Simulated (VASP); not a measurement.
Wanted: the native input for a VASP 6.6.1 run.

```
Task                   : band structure
Functional             : LDA
Potentials or basis    : VASP PAW LDA potentials, release 64 (Ca_sv, S)
Cutoff                 : 520 eV
k mesh                 : 6 × 6 × 4
Occupations            : gaussian, width 0.02 eV
Spin                   : no spin polarisation
Further INCAR settings : ALGO = Normal; EDIFF = 1e-07
```

The structure of CaS lies in POSCAR:

```
CaS                                     
1.0
    3.9926342529      0.0000000000      0.0000000000
    0.0000000000      3.9926342529      0.0000000000
    0.0000000000      0.0000000000      5.5508400265
  Ca              S             
     2     2
Direct
     0.0000000000000000    0.0000000000000000    0.0000000000000000
     0.5000000000000000    0.5000000000000000    0.5000000000000000
     0.5000000000000000    0.5000000000000000    0.0000000000000000
     0.0000000000000000    0.0000000000000000    0.5000000000000000
```

The cell comes from a database or a generator and needn't be the stable form of this composition.

One way to write it, as run:

INCAR

```
SYSTEM = CaS
ALGO = Normal ; EDIFF = 1E-7
ENCUT = 520 ; GGA = CA
ISIF = 2 ; ISMEAR = 0
LASPH = .True. ; LCHARG = .False.
LREAL = .False. ; LWAVE = .False.
NELM = 100 ; PREC = Accurate
SIGMA = 0.02
```

KPOINTS

```
k-points
0
Gamma
  6 6 4
  0 0 0
```

KPOINTS_OPT

```
path GXMGZRAZ,XR,MA
10
line-mode
reciprocal
 0.0000000000  0.0000000000  0.0000000000  G
 0.0000000000  0.5000000000  0.0000000000  X

 0.0000000000  0.5000000000  0.0000000000  X
 0.5000000000  0.5000000000  0.0000000000  M

 0.5000000000  0.5000000000  0.0000000000  M
 0.0000000000  0.0000000000  0.0000000000  G

 0.0000000000  0.0000000000  0.0000000000  G
 0.0000000000  0.0000000000  0.5000000000  Z

 0.0000000000  0.0000000000  0.5000000000  Z
 0.0000000000  0.5000000000  0.5000000000  R

 0.0000000000  0.5000000000  0.5000000000  R
 0.5000000000  0.5000000000  0.5000000000  A

 0.5000000000  0.5000000000  0.5000000000  A
 0.0000000000  0.0000000000  0.5000000000  Z

 0.0000000000  0.5000000000  0.0000000000  X
 0.0000000000  0.5000000000  0.5000000000  R

 0.5000000000  0.5000000000  0.0000000000  M
 0.5000000000  0.5000000000  0.5000000000  A
```

Potentials or basis: VASP PAW LDA potentials, release 64 (Ca_sv, S).

The run is started by

```bash
$ cat potpaw_LDA.64/Ca_sv/POTCAR potpaw_LDA.64/S/POTCAR > POTCAR
$ mpirun -np 1 vasp_std > vasp.out
```

It gave:

```yaml
Pressure: -1.4 GPa
Band_gap_on_the_k_mesh: 2.01 eV
Band_gap_along_the_path: 2.01 eV
```

Run time: 56 s on 1 thread of Intel(R) Xeon(R) 6975P-C (Granite Rapids), with other jobs on the host, peak memory 0.21 GiB.
